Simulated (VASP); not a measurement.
# HfB2 (P6/mmm) in VASP: a series of runs

Runs on HfB2. Level: PBEsol. Tasks: single point, relaxation of cell and atoms.

All numbers are computed with VASP 6.6.1; they aren't measurements. Logs are shortened: lines on timing, memory, paths and dates and some standing lists are left out, and cuts for length are marked.

## (1) Starting point

It takes space group P6/mmm (No. 191, hexagonal). The conventional cell has a = 3.128 Å, b = 3.128 Å, c = 3.447 Å, α = 90.00°, β = 90.00°, γ = 120.00°. Hf (site symmetry 6/mmm) has 12 B at 2.50 Å as nearest neighbours. B (site symmetry -6m2) has 3 B at 1.81 Å as nearest neighbours.

The cell comes from a database or a generator and needn't be the stable form of this composition.

## (2) Single point, PBEsol

INCAR

```
SYSTEM = HfB2
ALGO = Normal ; EDIFF = 1E-7
ENCUT = 520 ; GGA = PS
ISIF = 2 ; ISMEAR = 0
LASPH = .True. ; LCHARG = .False.
LREAL = .False. ; LWAVE = .False.
NBANDS = 15 ; NELM = 100
PREC = Accurate ; SIGMA = 0.05
```

KPOINTS

```
k-points
0
Gamma
  12 12 10
  0 0 0
```

POSCAR

```
HfB2
1.0
    3.1275495077      0.0000000000      0.0000000000
   -1.5637747538      2.7085373252      0.0000000000
    0.0000000000      0.0000000000      3.4466919363
Hf B
1 2
Direct
    0.0000000000      0.0000000000      0.0000000000
    0.3333333333      0.6666666667      0.5000000000
    0.6666666667      0.3333333333      0.5000000000
```

Potentials or basis: VASP PAW PBE potentials, release 64 (Hf_pv, B).

On the command line:

```console
$ cat potpaw_PBE.64/Hf_pv/POTCAR potpaw_PBE.64/B/POTCAR > POTCAR
$ mpirun -np 1 vasp_std > vasp.out
```

OUTCAR:

```text
SYSTEM = HfB2
   EDIFF = 1E-7
   ENCUT = 520
   GGA = PS
   ISIF = 2
   ISMEAR = 0
   LASPH = .True.
   LREAL = .False.
   NELM = 100
   PREC = Accurate

 ion  position               nearest neighbor table
   1  0.000  0.000  0.000-   2 2.50   3 2.50   2 2.50   3 2.50   2 2.50   2 2.50   3 2.50   3 2.50
                             3 2.50   3 2.50   2 2.50   2 2.50
   2  0.333  0.667  0.500-   3 1.81   3 1.81   3 1.81   1 2.50   1 2.50   1 2.50   1 2.50   1 2.50
                             1 2.50
   3  0.667  0.333  0.500-   2 1.81   2 1.81   2 1.81   1 2.50   1 2.50   1 2.50   1 2.50   1 2.50
                             1 2.50

  LATTYP: Found a hexagonal cell.
 ALAT       =     3.1275495077
 C/A-ratio  =     1.1020423267

  Lattice vectors:

 A1 = (   3.1275495077,   0.0000000000,   0.0000000000)
 A2 = (  -1.5637747538,   2.7085373252,   0.0000000000)
 A3 = (   0.0000000000,   0.0000000000,   3.4466919363)

Analysis of symmetry for initial positions (statically):
=====================================================================
 Subroutine PRICEL returns:
 Original cell was already a primitive cell.

 Routine SETGRP: Setting up the symmetry group for a
 hexagonal supercell.

 Subroutine GETGRP returns: Found 24 space group operations
 (whereof 24 operations were pure point group operations)
 out of a pool of 24 trial point group operations.

The static configuration has the point symmetry D_6h.

Analysis of symmetry for dynamics (positions and initial velocities):
=====================================================================
 Subroutine PRICEL returns:
 Original cell was already a primitive cell.

 Routine SETGRP: Setting up the symmetry group for a
 hexagonal supercell.

 Subroutine GETGRP returns: Found 24 space group operations
 (whereof 24 operations were pure point group operations)
 out of a pool of 24 trial point group operations.

The dynamic configuration has the point symmetry D_6h.

 Subroutine INISYM returns: Found 24 space group operations
 (whereof 24 operations are pure point group operations),
 and found     1 'primitive' translations

----------------------------------------------------------------------------------------

                                     Primitive cell

  volume of cell :      29.1972

  direct lattice vectors                    reciprocal lattice vectors
     3.127549508  0.000000000  0.000000000     0.319739143  0.184601480  0.000000000
    -1.563774754  2.708537325  0.000000000     0.000000000  0.369202961  0.000000000
     0.000000000  0.000000000  3.446691936     0.000000000  0.000000000  0.290133269

  length of vectors
     3.127549508  3.127549508  3.446691936     0.369202961  0.369202961  0.290133269

  position of ions in fractional coordinates (direct lattice)
     0.000000000  0.000000000  0.000000000
     0.333333333  0.666666667  0.500000000
     0.666666667  0.333333333  0.500000000

  ion indices of the primitive-cell ions
   primitive index   ion index
                 1           1
                 2           2
                 3           3

----------------------------------------------------------------------------------------

 KPOINTS: k-points

Automatic generation of k-mesh.
 Grid dimensions read from file:
 generate k-points for:   12   12   10

 Generating k-lattice:

  Cartesian coordinates                     Fractional coordinates (reciprocal lattice)
     0.026644929  0.015383457  0.000000000     0.083333333  0.000000000  0.000000000
     0.000000000  0.030766913  0.000000000     0.000000000  0.083333333  0.000000000
     0.000000000  0.000000000  0.029013327     0.000000000  0.000000000  0.100000000

  Length of vectors
     0.030766913  0.030766913  0.029013327

  Shift w.r.t. Gamma in fractional coordinates (k-lattice)
     0.000000000  0.000000000  0.000000000

 Subroutine IBZKPT returns following result:
 ===========================================

 Found    114 irreducible k-points:

 Following reciprocal coordinates:
            Coordinates               Weight
  0.000000  0.000000  0.000000      1.000000
  0.083333  0.000000  0.000000      6.000000
  0.166667  0.000000  0.000000      6.000000
  0.250000  0.000000  0.000000      6.000000
  0.333333  0.000000  0.000000      6.000000
  0.416667  0.000000  0.000000      6.000000
[... 16 lines left out ...]
  0.250000  0.000000  0.100000     12.000000
  0.333333  0.000000  0.100000     12.000000
 [... further k-points ...]
   k-points           NKPTS =    114   k-points in BZ     NKDIM =    114   number of bands    NBANDS=     15
   number of dos      NEDOS =    301   number of ions     NIONS =      3
   total plane-waves  NPLWV =  16128
   dimension x,y,z NGX =    24 NGY =   24 NGZ =   28
   dimension x,y,z NGXF=    48 NGYF=   48 NGZF=   56
   ions per type =               1   2
   NGX,Y,Z   is equivalent  to a cutoff of  12.76, 12.76, 13.51 a.u.
   NGXF,Y,Z  is equivalent  to a cutoff of  25.51, 25.51, 27.01 a.u.
 SYSTEM =  HfB2
   PREC   = accura    normal or accurate (medium, high low for compatibility)
   ISTART =      0    job   : 0-new  1-cont  2-samecut
   ICHARG =      2    charge: 1-file 2-atom 10-const
   ISPIN  =      1    spin polarized calculation?
   LNONCOLLINEAR =      F non collinear calculations
   LSORBIT =      F    spin-orbit coupling
   LASPH  =      T    aspherical Exc in radial PAW
   ENCUT  =  520.0 eV  38.22 Ry    6.18 a.u.   5.82  5.82  6.41*2*pi/ulx,y,z
   NELM   =    100;   NELMIN=  2; NELMDL= -5     # of ELM steps
   EDIFF  = 0.1E-06   stopping-criterion for ELM
   LREAL  =      F    real-space projection
   EDIFFG = 0.1E-05   stopping-criterion for IOM
   NSW    =      0    number of steps for IOM
   IBRION =     -1    ionic relax: 0-MD 1-quasi-New 2-CG
   NFREE  =      0    steps in history (QN), initial steepest desc. (CG)
   ISIF   =      2    stress and relaxation
   ISYM   =      2    0-nonsym 1-usesym 2-fastsym
   POTIM  = 0.5000    time-step for ionic-motion
   TEBEG  =    0.0;   TEEND  =   0.0 temperature during run
   PSTRESS=    0.0 pullay stress
   NELECT =      16.0000    total number of electrons
   NUPDOWN=      -1.0000    fix difference up-down
   EMIN   =  10.00;   EMAX   =-10.00  energy-range for DOS
   EFERMI =   0.00;   METHOD = LEGACY
   ISMEAR =     0;   SIGMA  =   0.05  broadening in eV -4-tet -1-fermi 0-gaus
   EFERMI_NEDOS =   21; number of points for ismear=-14 and -15
   IALGO  =     38    algorithm
   IMIX   =      4    mixing-type and parameters
     AMIX     =   0.40;   BMIX     =  1.00
     AMIX_MAG =   1.60;   BMIX_MAG =  1.00
  volume/ion in A,a.u.               =       9.73        65.68
  Fermi-wavevector in a.u.,A,eV,Ry     =   1.339680  2.531628 24.418946  1.794742
  Thomas-Fermi vector in A             =   2.468052
   LORBIT       =      0    0 simple, 1 ext, 2 COOP (PROOUT), +10 PAW based schemes
   GGA     = PS    functional components
   LHFCALC =     F    Hartree Fock is set to
   AEXX    =    0.0000 exact exchange contribution
   IVDW    =     0    specifies the selected vdW correction
   LEPSILON=     F    determine dielectric tensor
   LRPA    =     F    only Hartree local field effects (RPA)
 non-spin polarized calculation
 Gauss-broadening in eV      SIGMA  =   0.05
  energy-cutoff  :      520.00
  volume of cell :       29.20
 maximum number of plane-waves:       801
 NGX is ok and might be reduce to    24
   NGX = 11   NGY = 11   NGZ = 13

 number of electron      15.9999999 magnetization

 Free energy of the ion-electron system (eV)
  ---------------------------------------------------
  ext. energy  EPLUGINS =         0.00000000
  ---------------------------------------------------
  free energy    TOTEN  =       -27.86677634 eV

  energy without entropy =      -27.86624793  energy(sigma->0) =      -27.86651213

 E-fermi :   7.8347     XC(G=0): -12.7644

 val. band max:        7.8307626148   @ k =   0.0833   0.0000   0.3000
 cond. band min:       7.8965711551   @ k =   0.0833   0.0833   0.3000
 fundamental gap:      0.0658085403
 Fermi energy:         7.8346903630

 k-point     1 :       0.0000    0.0000    0.0000
  band No.  band energies     occupation
      1     -22.8212      2.00000
      2     -22.3028      2.00000
      3     -22.3028      2.00000
      4      -6.1296      2.00000
      5       4.6299      2.00000
      6       4.7250      2.00000
      7       4.7250      2.00000
      8       4.9976      2.00000
      9      11.7675      0.00000
     10      11.7675      0.00000
     11      12.4993      0.00000
     12      12.4993      0.00000
     13      12.7238      0.00000
     14      12.7238      0.00000
     15      12.7983      0.00000

 k-point     2 :       0.0833    0.0000    0.0000
  band No.  band energies     occupation
      1     -22.8119      2.00000
      2     -22.3607      2.00000
      3     -22.3156      2.00000
      4      -5.9763      2.00000
      5       4.3044      2.00000
      6       4.7220      2.00000
      7       4.7808      2.00000
      8       4.8565      2.00000
      9      11.3154      0.00000
     10      11.6602      0.00000
     11      11.7533      0.00000
     12      11.9673      0.00000
     13      13.2628      0.00000
     14      13.6661      0.00000
     15      13.9076      0.00000
[... 365 lines left out ...]
      3     -22.3945      2.00000
      4      -4.7192      2.00000
      5       2.0241      2.00000
      6       3.8151      2.00000
      7       4.5053      2.00000
      8       5.5856      2.00000
      9       9.6680      0.00000
     10      10.5015      0.00000
     11      11.7287      0.00000
     12      12.4337      0.00000
     13      14.1576      0.00000
     14      15.3842      0.00000
     15      16.8883      0.00000

 k-point    24 :       0.3333    0.0000    0.1000
  band No.  band energies     occupation
      1     -22.9136      2.00000
      2     -22.7420      2.00000
      3     -22.4407      2.00000
      4      -3.8699      2.00000
      5       0.7272      2.00000
      6       3.7859      2.00000
      7       4.2795      2.00000
      8       5.2107      2.00000
      9       9.9930      0.00000
     10      10.7554      0.00000
     11      11.2394      0.00000
     12      12.6776      0.00000
     13      14.5219      0.00000
     14      16.2742      0.00000
     15      18.8567      0.00000

 [... further k-points ...]

------------------------ aborting loop because EDIFF is reached ----------------------------------------

  FORCE on cell =-STRESS in cart. coord.  units (eV):
  Direction    XX          YY          ZZ          XY          YZ          ZX
  --------------------------------------------------------------------------------------
  -------------------------------------------------------------------------------------
  Total       -0.0356184     -0.0356184      0.0318646     -0.0000000     -0.0000000     -0.0000000
  in kB       -1.9545351     -1.9545351      1.7485472     -0.0000000     -0.0000000     -0.0000000
  external PRESSURE =      -0.7201743 kB  Pullay stress =       0.0000000 kB

 VOLUME and BASIS-vectors are now :
 -----------------------------------------------------------------------------
  energy-cutoff  :      520.00
  volume of cell :       29.20
      direct lattice vectors                 reciprocal lattice vectors
     3.127549508  0.000000000  0.000000000     0.319739143  0.184601480  0.000000000
    -1.563774754  2.708537325  0.000000000     0.000000000  0.369202961  0.000000000
     0.000000000  0.000000000  3.446691936     0.000000000  0.000000000  0.290133269

 POSITION                                       TOTAL-FORCE (eV/Angst)
 -----------------------------------------------------------------------------------
      0.00000      0.00000      0.00000         0.000000      0.000000      0.000000
     -0.00000      1.80569      1.72335         0.000000     -0.000000      0.000000
      1.56377      0.90285      1.72335        -0.000000      0.000000      0.000000
 -----------------------------------------------------------------------------------
    total drift:                               -0.000000      0.000000      0.000000

  FREE ENERGIE OF THE ION-ELECTRON SYSTEM (eV)
  ---------------------------------------------------
  free  energy   TOTEN  =       -27.8667763355 eV

  energy  without entropy=      -27.8662479260  energy(sigma->0) =      -27.86651213
```

Wall time 36 s (1 thread of Intel Xeon Platinum 8259CL at 2.50GHz (Skylake/Cascade Lake), shared host); peak memory 0.18 GiB.

Results:

```
Free energy            : -27.8668 eV
Pressure               : -0.1 GPa
Band gap on the k mesh : none (metal or under the smearing width)
```

Caveat: the PAW data sets were made with another functional, which shifts forces and pressure a little. The run has no spin-orbit coupling, so splittings on Hf are missing.

## (3) Relaxation of cell and atoms, PBEsol

This run uses another cell than the first one, of 10.00 Å³/atom, 1.028 times its volume.

INCAR

```
PREC = Accurate
ENCUT = 600
EDIFF = 1E-7
ISMEAR = 0
SIGMA = 0.05
LREAL = F
LASPH = T
NELM = 100
ALGO = Normal
ISIF = 3
LWAVE = F
LCHARG = F
GGA = PS
IBRION = 2
NSW = 80
EDIFFG = -0.01
```

KPOINTS

```
Automatic mesh
0
Gamma
  12 12 10
```

POSCAR

```
HfB2
1.0
    3.1749948148      0.0000000000      0.0000000000
   -1.5874974074      2.7496261665      0.0000000000
    0.0000000000      0.0000000000      3.4377639363
Hf B
1 2
Direct
    0.0000000000      0.0000000000      0.0000000000
    0.3333333333      0.6666666667      0.5000000000
    0.6666666667      0.3333333333      0.5000000000
```

Potentials or basis: VASP PAW PBE potentials, release 64 (Hf_pv, B).

On the command line:

```console
$ cat potpaw_PBE.64/Hf_pv/POTCAR potpaw_PBE.64/B/POTCAR > POTCAR
$ mpirun -np 1 vasp_std > vasp.out
```

Wall time 2.5 min (1 thread of Intel Xeon Platinum 8259CL at 2.50GHz (Skylake/Cascade Lake), shared host); peak memory 0.21 GiB.

Results (log left out):

| Quantity | Value |
| --- | --- |
| Free energy | -27.8693 eV |
| Relaxed volume | 9.73 Å³/atom |
| Relaxed cell | a = 3.125 Å, b = 3.125 Å, c = 3.449 Å, α = 90.00°, β = 90.00°, γ = 120.00° |
| Space group after relaxing (to 0.05 Å) | P6/mmm (No. 191) |
| Energy gained by relaxing | 9.2 meV/atom |
| Ionic steps | 5 |
| Pressure after relaxing | 0.1 GPa |
| Band gap on the k mesh | none (metal or under the smearing width) |

Stress tensor (GPa, compression positive):
```
 0.15  0.00  0.00
 0.00  0.15  0.00
 0.00  0.00 -0.02
```

The path:
```csv
step,energy change (eV),largest force (eV/Å),pressure (GPa),volume (Å³)
1,0.0000,0.0000,-7.31,30.01
2,0.0111,0.0000,11.32,28.07
3,-0.0259,0.0000,0.59,29.11
4,-0.0259,0.0000,0.76,29.09
5,-0.0277,0.0000,0.09,29.18
```

Final structure:
```
Hf B
1.0
     3.12550    0.00000    0.00000
    -1.56275    2.70676    0.00000
     0.00000    0.00000    3.44922
Hf B
1 2
Direct
  0.00000 0.00000 0.00000
  0.33333 0.66667 0.50000
  0.66667 0.33333 0.50000
```

Levels at points of the mesh, in eV from the Fermi level:
| k point | band 5 | band 6 | band 7 | band 8 | band 9 | band 10 | band 11 | band 12 |
| --- | --- | --- | --- | --- | --- | --- | --- | --- |
| (0.00, 0.00, 0.00) | -3.21 | -3.10 | -3.10 | -2.85 | 3.94 | 3.94 | 4.65 | 4.65 |
| (0.50, 0.00, 0.00) | -9.15 | -4.31 | -3.58 | -3.10 | 2.05 | 2.61 | 5.58 | 5.66 |
| (0.00, 0.00, 0.50) | -8.59 | -1.33 | -1.33 | 0.11 | 0.11 | 0.84 | 0.84 | 2.19 |
| (0.50, 0.00, 0.50) | -7.63 | -5.19 | -4.93 | -2.76 | 3.97 | 4.14 | 6.23 | 7.31 |

Caveat: the PAW data sets were made with another functional, which shifts forces and pressure a little. The run has no spin-orbit coupling, so splittings on Hf are missing.
